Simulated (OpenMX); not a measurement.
Runs of OpenMX 3.8.5 on PtF2. It takes space group C2/m (No. 12, monoclinic). The conventional cell has a = 5.504 Å, b = 3.374 Å, c = 3.881 Å, α = 90.00°, β = 90.04°, γ = 90.00°. Pt (site symmetry 2/m) has 6 F at 2.05 to 2.27 Å as nearest neighbours. F (site symmetry m) has 3 Pt at 2.05 to 2.27 Å as nearest neighbours. The cell comes from a database or a generator and needn't be the stable form of this composition.

| cell | pressure (GPa) | largest force (eV/Å) |
| --- | --- | --- |
| C2/m, 12.01 Å³/atom | 18.7 | 0.09 |
| C2/m, 11.12 Å³/atom | 36.7 | 0.79 |
| C2/m, 9.79 Å³/atom | (b) | (a) |
| C2/m, 11.56 Å³/atom | 26.8 | (c) |
| C2/m, 10.67 Å³/atom | 48.9 | 1.33 |

Alike in all rows: task band structure; level PBE; potentials or basis OpenMX 2013 PBE set, Pt7.0-s3p2d2f1, F6.0-s2p2d1, grid cutoff 400 Ry; no spin polarisation; k mesh 7 × 7 × 5; smearing fermi-dirac 0.05 eV.

Question: Estimate the missing entries.

Answer: (a) 2.72; (b) 82.1; (c) 0.33.

Caveats: the basis of atomic orbitals isn't converged, which shifts pressures, moduli and gaps; forces of over 1 eV/Å show positions far from the minimum, so gaps and moduli don't describe the material at rest (some runs); the cell as given lies far from equilibrium (some runs).

Cost: 5 timed runs behind this (PBE band structure; inputs of 3 atoms) needed 1.7 to 2.3 min of wall time each (median 1.9 min), on one thread of Arm Neoverse V2. Launch command: `openmx PtF2.dat -nt 1 > PtF2.std`. The hosts were shared, so the times are rough.
